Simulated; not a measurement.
The elements of this relaxed trial crystal are hidden behind letters.

```
lattice vectors (Å)
   1.4954    0.8634    4.8310
  -1.4954    0.8634    4.8310
   0.0000   -1.7267    4.8310
fractional positions
X 0.7514 0.7514 0.7514
X 0.2486 0.2486 0.2486
Z 0.0000 0.0000 0.0000
```

Theory: DFT PBE, scalar-relativistic, plane waves, PAW. The final run on the 3-atom cell used 420 eV, a Γ-centred 18×18×18 mesh, 0.10 eV smearing and no spin polarisation.

```
Space group                                 : R-3m (No. 166)
Conventional cell                           : a = 2.991 Å, c = 14.493 Å
Volume per atom                             : 12.47 Å³
Density                                     : 9.05 g/cm³
Energy over the elements                    : −0.07 eV/atom
Gap on the 18×18×18 mesh of the 3-atom cell : 0 eV (a metal)
```

Energies are uncorrected and count from the elements' standard states at the same level.

Q: X is a d-block element of period 5 and Z is a p-block element of period 2. Which elements are they?

A: X = Mo, Z = C, so the formula is Mo2C, here in the anti-cadmium chloride type. Density times volume gives a mean mass of 9.05 × 12.47/1.6605 = 68.0 u per atom, and this set has 68.0 u. Among the elements that the hints allow, noble gases aside, only these give it. Around Mo lie 3 C at 2.12 Å and 12 Mo at 2.94–3.00 Å; C has 6 Mo at 2.12 Å.

A later test with randomly moved atoms came back to the same energy, though modes that don't fit the test's cell weren't probed.

Wall-clock times with 3 atoms in the input, where recorded: PBE single point (2 runs), 0.71 to 2.2 s each; PBE cell relaxation, 21 s. They ran on one thread of AMD EPYC 9R45 (Zen 5). Launch command: `dft run input.yaml --threads 1 --pin off --max-ram 3072MiB --backend cpu --events-out ev --progress --plain --runs-dir out`. The times give a sense of scale, and aren't a controlled comparison. The hosts were shared, so the times are rough. The program was a development build.
